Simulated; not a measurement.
MgSe:

```
Mg Se
1.0
     4.49026    0.00000    0.00000
    -2.24513    3.88868    0.00000
     0.00000    0.00000    2.75881
Mg Se
1 1
Direct
  0.00000 0.00000 0.00000
  0.66667 0.33333 0.50000
```

The cell was built by a generator and needn't be a form met in nature.

Base run:

```yaml
Program: an electronic-structure code
Functional: r2SCAN
Potentials_or_basis: built-in PAW
Cutoff: "500 eV (not typed: the program's choice for these potentials)"
k_mesh: 7 × 7 × 10
Occupations: fermi-dirac, width 0.05 eV
Spin: no spin polarisation
```

Its results: band gap on the k mesh none (metal or under the smearing width); pressure 1.8 GPa.

The run is repeated on the same cell with these changes: functional from r2SCAN to BLYP; cutoff from 500 eV (not typed: the program's choice for these potentials) to 420 eV (not typed: the program's choice for these potentials). What comes out?

Band gap on the k mesh none (metal or under the smearing width); pressure 5.2 GPa.

Caveats: the PAW data sets come from PBE, with cores solved anew for the run's functional, which leaves a small shift of forces and pressure.

Wall-clock times with 2 atoms in the input: BLYP band structure, 4.9 s; r2SCAN band structure, 13 s. They ran on 2 threads of Arm Neoverse V2. The times give a sense of scale, and aren't a controlled comparison. The hosts were shared, and the program was a development build.
